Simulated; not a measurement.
Computed with an electronic-structure code, DFT PBE, scalar-relativistic, plane waves, PAW. All cells share a 420 eV cutoff and Γ-centred k meshes spaced at most about 0.3 Å⁻¹ (about 0.25 or finer for metals, 2π included). No spin polarisation in the final relaxations.

Temperature and zero-point effects are left out.

Compare these two cells of Cu₂Sb, each relaxed at this level.

A.

Space group Fd-3m:1 (No. 227). a = 7.330 Å, b = 7.330 Å, c = 7.330 Å, α = 90.00°, β = 90.00°, γ = 90.00°
| atom | site | symmetry | x | y | z |
| --- | --- | --- | --- | --- | --- |
| Cu | 16c | .-3m | 0.1250 | 0.1250 | 0.1250 |
| Sb | 8b | -43m | 0.0000 | 0.0000 | 0.5000 |

B.

Space group I4/mcm (No. 140). a = 4.982 Å, b = 4.982 Å, c = 8.330 Å, α = 90.00°, β = 90.00°, γ = 90.00°
```csv
atom,site,symmetry,x,y,z
Cu,8h,m.2m,0.6806,0.1806,0.5000
Sb,4a,422,0.0000,0.0000,0.2500
```

Question: Which form is favoured at zero pressure, and by what margin per atom?

Answer: They are level within the accuracy (4 meV/atom apart, with B the lower in these runs). A has the cubic Laves (C15) type, space group Fd-3m (No. 227), 16.4 Å³/atom and no gap on its mesh; B has space group I4/mcm (No. 140), 17.2 Å³/atom and no gap. Counting Sb atoms around Cu (those within 1.25 times the shortest such distance or 1.15 times the sum of covalent radii), A has Cu 6 and B has Cu 4. Even the lower one lies +0.14 eV/atom against the reference forms of the elements (uncorrected), so neither is stable at this level. In A, Cu is surrounded by 6 Cu at 2.59 Å and 6 Sb at 3.04 Å; around Sb lie 12 Cu at 3.04 Å and 4 Sb at 3.17 Å. In B, Cu is surrounded by 5 Cu at 2.54–2.59 Å and 4 Sb at 2.77 Å; around Sb lie 8 Cu at 2.77 Å. Both come from invented guesses. The part of the Crystallography Open Database at hand lists Cu2Sb in space group No. 129, which no cell shown has.

For metals, differences of a few meV/atom aren't resolved. These runs have no spin–orbit coupling, which can matter for Sb. Cells relaxed within their symmetry can be saddle points.

Time and hardware: of two of the runs behind this (PBE cell relaxation; inputs of 6 atoms), the shorter took 53 s of wall time and the longer 4.1 min, on one thread of Arm Neoverse V2. Launch command: `dft run input.yaml --threads 1 --pin off --max-ram 2560MiB --backend cpu --events-out ev --progress --plain --runs-dir out`. The hosts were shared with other jobs. The program was a development build.
